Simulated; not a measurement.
## ScBi: modes against the lattice constant

All numbers below come from DFT PBE, scalar-relativistic, plane waves, PAW. Cutoff 420 eV, 12×12×12 k-points (Γ-centred), Fermi-Dirac smearing of 0.15 eV. No spin polarisation. Phonons by linear response, acoustic sum rule imposed.

The cell is fixed (symmetry leaves no force on the atoms) and stands under -3.0 GPa:
```cif
data_structure
_symmetry_space_group_name_H-M 'P 1'
_symmetry_Int_Tables_number 1
_cell_length_a 3.7974
_cell_length_b 3.7974
_cell_length_c 3.7974
_cell_angle_alpha 90.000
_cell_angle_beta 90.000
_cell_angle_gamma 90.000
_cell_volume 54.76
loop_
_atom_site_label
_atom_site_type_symbol
_atom_site_fract_x
_atom_site_fract_y
_atom_site_fract_z
_atom_site_occupancy
Sc1 Sc 0.00000 0.00000 0.00000 1
Bi1 Bi 0.50000 0.50000 0.50000 1
```

The cell is the ideal cubic caesium chloride prototype; whether it is the stable structure of this composition wasn't checked. In a metal, frequencies and elastic constants depend on the k mesh and the smearing, soft modes and shear constants most. Spin–orbit coupling is left out, which can shift energies with elements as heavy as these.

Question: How do the optical zone-centre modes (counted from the lowest optical one, degenerate ones once; i marks imaginary ones) of this metal change over a = 3.571 and 3.797 Å?

Answer:
| a (Å) | 3.571 | 3.797 |
| --- | --- | --- |
| pressure (GPa) | 9.9 | -3.0 |
| mode 1 (cm⁻¹) | 170 | 105 |

Cost: 2 runs of about 1.5 core-minutes in all, on Arm Neoverse V2 (shared hosts).